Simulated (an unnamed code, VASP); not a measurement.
# MoP in VASP and in the unnamed code

```xyz
2
Lattice="3.4712 0.0000 0.0000 0.0000 3.4712 0.0000 0.0000 0.0000 2.5070" Properties=species:S:1:pos:R:3 pbc="T T T"
Mo    1.7356    1.7356    1.2535
P     0.0000    0.0000    1.2535
```

Change from the starting cell: volume scaled by 0.96.

Alike in both runs: task single point; functional PBE; k mesh 8 × 8 × 10; occupations fermi-dirac, width 0.05 eV; no spin polarisation.

```csv
,VASP,unnamed code
version,VASP 6.6.1,unnamed code
potentials or method,"VASP PAW PBE potentials, release 64 (Mo_sv, P)",unnamed-code PAW
plane-wave cutoff (eV),520,420
valence electrons in the cell,19,19
```

```tsv
	VASP	unnamed code	unnamed code less VASP
gap on the k mesh at the Fermi level (eV)	none	none	-
pressure (GPa)	7.6	7.5	-0.14
largest component of the traceless stress (GPa)	0.79	0.87	+0.073
```

A gap of «none» marks a metal or a gap that the smearing closes. With one functional, cell and mesh, what is left measures potentials, basis and numerics.

How long it took:

- unnamed code: 1.4 s of wall time on 1 thread of an Intel Xeon at 2.3 GHz, started by `dft run input.yaml --threads 1 --pin off --max-ram 3584MiB --backend cpu --events-out ev --progress --plain --runs-dir out`.

Each time is that of a single run on a host shared with other jobs, which can slow it. A time includes anything else that the run computed. The unnamed code was a development build.
